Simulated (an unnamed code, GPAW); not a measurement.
# CaCl2 with PBE in single-zeta orbitals from a Python script

These are simulated results from GPAW 26.7.0, not measurements. The cell was built from a prototype and was relaxed with r2SCAN+rVV10 in plane waves (unnamed code). Not every such cell is a known phase. All runs are without spin polarisation.

It is trigonal, R3m (No. 160); conventional cell a = 3.884 Å, c = 18.645 Å, 27.06 Å³ an atom. Around Ca lie 6 Cl at 2.76 Å; around Cl lie 3 Ca at 2.76 Å.

The basis is minimal: single zeta, one radial function for each shell that the log's basis lists. It describes the filled bands fairly and the empty ones poorly.

Input script:

```python
import json
from ase import Atoms
from gpaw import GPAW, PW, FermiDirac

atoms = Atoms(['Ca', 'Cl', 'Cl'],
              cell=[[1.941886, 1.121148, 6.214903], [-1.941886, 1.121148, 6.214903], [0.0, -2.242297, 6.214903]],
              scaled_positions=[[4.9e-05, 4.9e-05, 4.9e-05], [0.419749, 0.419749, 0.419749], [0.246869, 0.246869, 0.246869]],
              pbc=True)
calc = GPAW(mode='lcao', basis='sz(dzp)', h=0.2, xc='PBE', kpts={'size': (6, 6, 6), 'gamma': True},
            occupations=FermiDirac(0.02), maxiter=100, legacy_gpaw=True, txt='gpaw.txt')
atoms.calc = calc
res = {'energy': atoms.get_potential_energy(force_consistent=True)}
res['electrons'] = calc.get_number_of_electrons()
res['k'] = calc.get_ibz_k_points().tolist()
res['levels'] = [calc.get_eigenvalues(kpt=i).tolist() for i in range(len(res['k']))]
points = [[0.0, 0.0, 0.0], [-0.5, -0.5, -0.5], [-0.5, -0.188362, -0.811638], [-0.188362, 0.188362, -0.5], [0.0, 0.0, -0.5], [0.0, 0.344181, -0.344181], [-0.344181, 0.0, -0.655819], [-0.5, 0.0, -0.5], [0.0, 0.5, 0.5], [0.0, 0.0, -0.45]]
bands = calc.fixed_density(kpts=points, symmetry='off', txt='bands.txt')
res['points'] = [bands.get_eigenvalues(kpt=i).tolist() for i in range(len(points))]
json.dump(res, open('results.json', 'w'))
print('free energy (eV):', round(res['energy'], 5))
```

Command: `python run.py`.

The log gpaw.txt, trimmed of paths, versions and times, then the last line on the terminal. An iter line gives the energy in eV and the logarithms of the changes of orbitals (plane waves alone) and density (c: converged):

```
___ ___ ___ _ _ _
 |   |   |_  | | | |

 | | | | | . | | | |

 |__ |  _|___|_____|  26.7.0
 |___|_|

Input parameters:
  basis: sz(dzp)
  h: 0.2
  kpts: {gamma: True,
         size: (6, 6, 6)}
  maxiter: 100
  mode: lcao
  occupations: {fixmagmom: False,
                name: fermi-dirac,
                width: 0.02}
  xc: PBE

System changes: positions, numbers, cell, pbc, initial_charges, initial_magmoms

Initialize ...

species:
  Ca:
    name:    Calcium
    Z:       20.0
    valence: 10
    core:    10
    charge:  0.0  # [|e|]
    compensation charges:
      type: gauss
      rc: 0.37  # [Å]
      lmax: 2
    cutoffs:
      filter: 2.10  # [Å]
      core: 1.17  # [Å]
    projectors
    | kind |    occ | energy [eV] | rcut [Å] |

    |------|--------|-------------|----------|

    |   3s |  2.000 |     -47.086 |    1.175 |

    |   4s |  2.000 |      -3.766 |    1.175 |

    |   3p |  6.000 |     -28.008 |    1.154 |

    |    p |        |      -0.797 |    1.154 |

    |    d |        |       0.000 |    0.937 |

    LCAO basis set for Ca:
      Name: sz(dzp)
      Number of radial functions: 5
      Number of spherical harmonics: 13
        l=0, rc=3.8906 Bohr: 3s-sz confined orbital
        l=0, rc=10.7812 Bohr: 4s-sz confined orbital
        l=1, rc=4.4531 Bohr: 3p-sz confined orbital
        l=1, rc=13.9219 Bohr: 4p-sz confined orbital
        l=2, rc=8.8594 Bohr: 3d-sz confined orbital
      Number of RI-basis functions 0

  Cl:
    name:    Chlorine
    Z:       17.0
    valence: 7
    core:    10
    charge:  0.0  # [|e|]
    compensation charges:
      type: gauss
      rc: 0.25  # [Å]
      lmax: 2
    cutoffs:
      filter: 1.40  # [Å]
      core: 1.49  # [Å]
    projectors
    | kind |    occ | energy [eV] | rcut [Å] |

    |------|--------|-------------|----------|

    |   3s |  2.000 |     -20.689 |    0.794 |

    |   3p |  5.000 |      -8.594 |    0.794 |

    |    s |        |       6.523 |    0.794 |

    |    p |        |      18.617 |    0.794 |

    |    d |        |       0.000 |    0.794 |

    LCAO basis set for Cl:
      Name: sz(dzp)
      Number of radial functions: 2
      Number of spherical harmonics: 4
        l=0, rc=5.1719 Bohr: 3s-sz confined orbital
        l=1, rc=6.2656 Bohr: 3p-sz confined orbital
      Number of RI-basis functions 0

Reference energy: -43620.768024  # eV

Spin-paired calculation

Convergence criteria:
 Maximum [total energy] change in last 3 cyles: 0.0005 eV / valence electron
 Maximum integral of absolute [dens]ity change: 0.0001 electrons / valence electron
 Maximum integral of absolute [eigenst]ate change: 4e-08 eV^2 / valence electron
 Maximum number of scf [iter]ations: 100
 (Square brackets indicate name in SCF output, whereas a 'c' in
 the SCF output indicates the quantity has converged.)

Symmetries present (total): 2

  ( 1  0  0)  ( 0  1  0)
  ( 0  1  0)  ( 1  0  0)
  ( 0  0  1)  ( 0  0  1)

216 k-points: 6 x 6 x 6 Monkhorst-Pack grid + [1/12,1/12,1/12]
68 k-points in the irreducible part of the Brillouin zone
       k-points in crystal coordinates                weights
   0:     0.00000000    0.00000000    0.00000000          1/216
   1:     0.00000000    0.00000000    0.16666667          2/216
   2:     0.00000000    0.00000000    0.33333333          2/216
   3:     0.00000000    0.00000000    0.50000000          1/216
   4:     0.16666667   -0.16666667    0.00000000          2/216
   5:     0.16666667   -0.16666667    0.16666667          4/216
   6:     0.16666667   -0.16666667    0.33333333          4/216
   7:     0.16666667   -0.16666667    0.50000000          2/216
   8:     0.16666667    0.00000000   -0.33333333          4/216
   9:     0.16666667    0.00000000   -0.16666667          4/216
          ...
  67:     0.50000000    0.50000000    0.50000000          1/216

Wave functions: LCAO
  Diagonalizer: Serial LAPACK
  Atomic Correction: dense with blas
  Data-type: complex

Occupation numbers: Fermi-Dirac:
  width: 0.0200  # eV

Eigensolver
   LCAO using direct dense diagonalizer

Densities:
  Coarse grid: 16*16*16 grid
  Fine grid: 32*32*32 grid
  Total Charge: 0.000000

Density mixing:
  Method: separate
  Backend: msr1
  Linear mixing parameter: 0.05
  old densities: 10
  Width of damping distribution: 1.1
  Damping of long wavelength oscillations: 20

Hamiltonian:
  XC and Coulomb potentials evaluated on a 32*32*32 grid
  Using the PBE Exchange-Correlation functional
  Interpolation: tri-quintic (5. degree polynomial)
  Poisson solver: FastPoissonSolver using
    Stencil: 12*3+1=37 point O(h^6) finite-difference Laplacian
    FFT axes: [np.int64(0), np.int64(1), np.int64(2)]
    FST axes: []

XC parameters: PBE with 2 nearest neighbor stencil

Total number of cores used: 1

Number of atoms: 3
Number of atomic orbitals: 21
Number of bands in calculation: 13
Number of valence electrons: 24
Bands to converge: occupied
Positions:
   0 Ca     0.000000   -0.000000    0.000914    ( 0.0000,  0.0000,  0.0000)
   1 Cl    -0.000000   -0.000000    7.826098    ( 0.0000,  0.0000,  0.0000)
   2 Cl    -0.000000   -0.000000    4.602801    ( 0.0000,  0.0000,  0.0000)

Unit cell:
           periodic     x           y           z      points  spacing
  1. axis:    yes    1.941886    1.121148    6.214903    16     0.2069
  2. axis:    yes   -1.941886    1.121148    6.214903    16     0.2069
  3. axis:    yes    0.000000   -2.242297    6.214903    16     0.2069

  Lengths:   6.607035   6.607035   6.607035
  Angles:   34.184597  34.184597  34.184599

Effective grid spacing dv^(1/3) = 0.2706

iter:   1    -7.541022        c
iter:   2    -7.527805        c -1.39
iter:   3    -7.458576        c -1.41
iter:   4    -7.459938        c -2.28
iter:   5    -7.459852c       c -3.05
iter:   6    -7.459831c       c -3.27
iter:   7    -7.459831c       c -4.45c

Converged after 7 iterations.

Energy contributions relative to reference atoms: (reference = -43620.768024)

Kinetic:        +23.013416
Potential:      -21.668204
External:        +0.000000
XC:             -14.130725
Entropy (-ST):   -0.000000
Local:           +5.325682
SIC:             +0.000000
--------------------------
Free energy:     -7.459831
Extrapolated:    -7.459831

Showing only first 2 kpts
 Kpt  Band  Eigenvalues  Occupancy
  0    10      0.47839    2.00000
  0    11      1.23956    2.00000
  0    12      5.90296    0.00000

  1    10      0.33386    2.00000
  1    11      1.14916    2.00000
  1    12      6.00240    0.00000

Fermi level: 3.20087

Gap: 4.239 eV
Transition (v -> c):
  (s=0, k=0, n=11, [0.00, 0.00, 0.00]) -> (s=0, k=64, n=12, [0.50, 0.50, 0.00])
Direct/indirect transitions are different
Direct gap: 4.654 eV
Transition at: (s=0, k=3, n=11, [0.00, 0.00, 0.50])

free energy (eV): -7.45983
```

The gap in the log is over the mesh alone; results.json adds the listed points. PBE in single-zeta orbitals gives a gap of 4.24 eV. On the same cell, plane-wave PBE (unnamed code, 8×8×8 k points and the special points) gives a gap of 4.32 eV and r2SCAN a gap of 4.77 eV; on shared hosts these took about 11 and 28 core-seconds on the 3-atom cell. Semilocal gaps usually lie below measured ones.
